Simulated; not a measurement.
**Formation energy of GdMg₃ (BiF3-type structure, lowered slightly to R-3m when read at 0.01 Å)**

Method: PBE, scalar-relativistic; collinear spin; PAW, 420 eV, 8×8×4 k-mesh, Gaussian smearing of 0.05 eV; PAW files: the program's generated set soft_2.

The compound is reported in the structure type of the start.

The structure is trigonal, space group R-3m (No. 166). The conventional cell has a = 5.206 Å, b = 5.206 Å, c = 12.716 Å, α = 90.00°, β = 90.00°, γ = 120.00°. Gd (site symmetry -3m) has 8 Mg at 3.18 to 3.19 Å as nearest neighbours. Mg (site symmetry -3m) is surrounded by 8 Mg at 3.18 to 3.19 Å. Mg (site symmetry 3m) has 4 Gd at 3.18 to 3.19 Å and 4 Mg at 3.18 to 3.19 Å as nearest neighbours. (Shells end 15 % past the nearest neighbour.)

The elements were computed in their standard states with the same datasets, cutoff and functional. The compound's run is antiferromagnetic, with site spin moments Gd 7.13, -7.13 μB. Total energies depend on the potentials used, so only differences within one code and one set of settings carry meaning.

Energy of the relaxed cell (8 atoms, smearing extrapolated to zero): -30208.027 eV. Elements, in eV/atom: Gd -9332.227, Mg -1923.800.

What is the formation energy?

[-30208.027 − (2 × -9332.227 + 6 × -1923.800)] / 8 = -0.10 eV/atom, or -9 kJ per mole of atoms.

The value is for 0 K, without zero-point energy. A negative value shows stability against the elements alone, not against other compounds or structures.

Without a U the 4f levels of Gd lie too near the Fermi level, so their share of the states there, and what hangs on it, is overstated. Scalar-relativistic only: spin–orbit splittings of the heavy atoms' levels are missing. The run wasn't fully tested for a lower electronic state. Site moments are of spin, integrated over atomic spheres.

The run behind this (8 atoms in its input, 2 SCF iterations) took 3.1 min on 2 threads of Arm Neoverse V2, with a peak memory of 2.1 GiB. The command was `dft run input.yaml --threads 2 --pin off --max-ram 2662MiB --backend cpu --events-out ev --progress --plain --runs-dir out`. The host was shared with other jobs. The program was a development build.
